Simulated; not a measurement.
**What DFT gives for Y2SeO2**

```
O Y Se
1.0
     3.88672    0.00000    0.00000
    -1.94336    3.36600    0.00000
     0.00000    0.00000    6.91143
O Y Se
2 2 1
Direct
  0.33330 0.66670 0.62000
  0.66670 0.33330 0.38000
  0.33330 0.66670 0.29000
  0.66670 0.33330 0.71000
  0.00000 0.00000 0.00000
```

The numbers come from plane-wave PAW DFT: PBE, no spin polarisation, 420 eV, 8×8×4 Γ-centred k points, fermi-dirac occupations (width 0.1 eV). Nothing was relaxed.

(1) Which orbitals make up the band edges?

(2) Is there a gap, and of what kind?

(3) What does the stress say?

(4) Which atom feels the largest force, and which way?

Origin: a known structure type with other elements, at an estimated volume, so it need not be a known compound.

Answers

(1) Within 0.7 eV of the edges, the states project mainly on Se p (78 %) below the gap and on Y d (74 %) and O p (12 %) above it.

(2) The gap is 2.37 eV, indirect (the least direct gap found is 2.60 eV).

(3) The pressure is -3.5 GPa (compression positive), so with the atoms held at these fractions the cell would first shrink.

(4) The largest is on Y3 (and as large on other atoms): 0.49 eV/Å, components (0.00, 0.00, 0.49). It makes 0° with the line to a nearest neighbour, O1 at 2.28 Å, pointing towards it.

Run time: the run behind this (5 atoms in its input) took 37 s on one thread (processor not recorded). The program was a development build.
